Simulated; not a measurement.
Input

```yaml
crystal:
  lattice:
    - [3.311600665, 0.0, 0.0]
    - [-1.6558003325, 2.8679303031, 0.0]
    - [0.0, 0.0, 10.5621710614]
  atoms:
    - { symbol: Sc, position: [0.0, 0.0, 0.0] }
    - { symbol: Sc, position: [0.0, 0.0, 0.5] }
    - { symbol: Sc, position: [0.3333333333, 0.6666666667, 0.25] }
    - { symbol: Sc, position: [0.6666666667, 0.3333333333, 0.75] }
hamiltonian:
  xc: r2scan
  pseudopotentials:
    kind: paw
    paw:
      Sc: "pseudopotentials/Sc.paw"
basis:
  ecutwfc: 500
  fft_grid_basis: typed
kpoints:
  mp_grid: { grid: [14, 14, 4], shift: [0, 0, 0] }
magnetization:
  spin_polarized: false
scf:
  occupations: { method: fermi_dirac, width: 0.1 }
```

and its output:

```
Engine: dft, x86_64-unknown-linux-gnu
Pseudopotentials: kind: paw
Pseudopotential: Sc, paw, valence charge 11, recommended cutoff 500 eV (meta_gga) 
Functional definition: r2SCAN
  parameter k0 = 0.174
  parameter k1 = 0.065
  parameter a1 = 4.9479
  exchange = r2scan_x(k0 = k0, k1 = k1, a1 = a1)
  correlation = r2scan_c
Crystal: 4 atoms, lattice volume = 100.314 Å³
Basis set: ecut = 500 eV, 2499 PW (Γ), exchange–correlation on 100×100×320 points (64 copies of the dense FFT grid, shifted against one another)
Bands: 27, of which v1, the nominal top of the filled ones, is band 22 counted from 1 (21 counted from 0)
Symmetry: 24 space group operations
Space group: P63/mmc (ITA 194), of the structure as read, at distance tolerance 4.6e-5 Å
k-points: 72 of 784
Non-local potential: Sc, projectors of the file, l = 0: 3, l = 1: 2, l = 2: 3, l = 3: 1
PAW form: soft (Blöchl's): semilocal exchange-correlation on the pseudo side does not see the compensation charge
PAW frozen core: Sc, regenerated for the run's functional (the file was generated under x = pbe(κ = 0.804, μ = 0.2195149727645171), c = pbe(β = 0.06672455060314922))
PAW one-centre angular grid: Sc, 590 points (default); XC on 160 Gauss nodes
Initial density: superposition of atomic densities (neutral atoms: chi_scale 0, normalization atom), corrected by the library's trained network
Initial wavefunctions: pseudopotential atomic-orbital guess
Functional: x = r2scan, c = r2scan; τ floored in thin density (d = 2e-4 eV/Å³)
SCF iter   1: F=—  HF=-8562.251378 eV  |F-HF|=—  |Δ(HF+E_count)|=         —  Δρ=1.09e-2  dr2=1.22e-1  dr2_τ=9.58e-3  ethr=1.77e-3  ⟨swp⟩=3.9  Hψ=16311  notcnv=0
automatic band count: the SCF goes on with 32 bands, as 27 were too few: the levels above may hold too much charge
SCF iter   2: F=—  HF=-8562.304917 eV  |F-HF|=—  |Δ(HF+E_count)|=   5.35e-2  Δρ=4.86e-3  dr2=2.78e-2  dr2_τ=7.99e-4  ethr=2.78e-4  ⟨swp⟩=2.7  Hψ=4913  notcnv=0
SCF iter   3: F=—  HF=-8562.299328 eV  |F-HF|=—  |Δ(HF+E_count)|=   5.59e-3  Δρ=1.22e-3  dr2=1.57e-3  dr2_τ=1.39e-4  ethr=6.31e-5  ⟨swp⟩=3.0  Hψ=4459  notcnv=0
SCF iter   4: F=—  HF=-8562.299937 eV  |F-HF|=—  |Δ(HF+E_count)|=   6.09e-4  Δρ=6.42e-4  dr2=9.71e-4  dr2_τ=3.61e-5  ethr=3.57e-6  ⟨swp⟩=2.5  Hψ=3483  notcnv=0
SCF iter   5: F=—  HF=-8562.299882 eV  |F-HF|=—  |Δ(HF+E_count)|=   5.42e-5  Δρ=1.83e-4  dr2=3.75e-5  dr2_τ=7.42e-7  ethr=2.21e-6  ⟨swp⟩=1.8  Hψ=2456  notcnv=0
SCF iter   6: F=—  HF=-8562.299893 eV  |F-HF|=—  |Δ(HF+E_count)|=   1.09e-5  Δρ=5.04e-5  dr2=2.11e-6  dr2_τ=8.83e-8  ethr=8.52e-8  ⟨swp⟩=2.5  Hψ=3396  notcnv=0
SCF iter   7: F=—  HF=-8562.299894 eV  |F-HF|=—  |Δ(HF+E_count)|=   6.61e-7  Δρ=1.21e-5  dr2=1.40e-7  dr2_τ=6.72e-9  ethr=4.80e-9  ⟨swp⟩=2.6  Hψ=3389  notcnv=0
SCF iter   8: F=-8562.299894 eV  HF=-8562.299894 eV  |F-HF|=9.82e-10  |Δ(HF+E_count)|=   7.28e-8  Δρ=1.80e-6  dr2=3.86e-9  dr2_τ=1.49e-10  ethr=2.27e-10  ⟨swp⟩=2.0  Hψ=4205  notcnv=0
SCF 1 converged in 8 iterations: F = -8562.299894 eV  dr2 = 3.86e-9
SCF converged after 8 iterations
Free energy (F): -8562.299894 eV
Harris-Foulkes:  -8562.299894 eV  (|F-HF|=9.82e-10)
Internal energy: -8562.058737 eV  (E = F + TS)
E sigma→0 (E₀):  -8562.179316 eV
Entropy (-TS):   -0.241157 eV (-60.289 meV/atom)
Fermi energy:    9.119725 eV
--- Per-component energies (eV) ---
  E_band       = -729.146133
  E_kinetic    = 1039.306271
  E_local      = -3385.893089  (includes V_loc(G=0)·N_el)
  E_nonlocal   = 327.250810
  E_hartree    = 1151.053388
  E_xc         = -399.042786
  E_vxc        = -564.009552  (∫ρ·V_xc dr)
  E_paw        = -3855.591362  (= ΣΔE_a)
  E_vpaw       = -485.138713  (= ΣTr[D̂ρ^β])
  E_aug_tail   = 0.000020  (compensation charges beyond the density's cutoff)
  E_vtau       = 37.233339  (kinetic-family band-sum trace: ∫τ·v_τ [+ j·A + Jᵃ·Aᵃ] dr)
  E_ewald      = -3438.188021
  E_core_change = -0.953968  (= ΣΔE_core)
  E_smearing   = -0.241157  (= −TS)
  E_closure    = 0.000000  (closes the sum)
  Σ components = -8562.299894   (vs F -8562.299894, Δ=0.00e0)
```

Command:

```sh
dft run input.yaml --threads 1 --pin off --max-ram 3584MiB --backend cpu --events-out ev --progress --plain --runs-dir out
```

On 1 thread of Intel(R) Xeon(R) Platinum 8259CL CPU @ 2.50GHz (Skylake/Cascade Lake) (shared host) this took about 37 s of wall time and 37 s of CPU time.
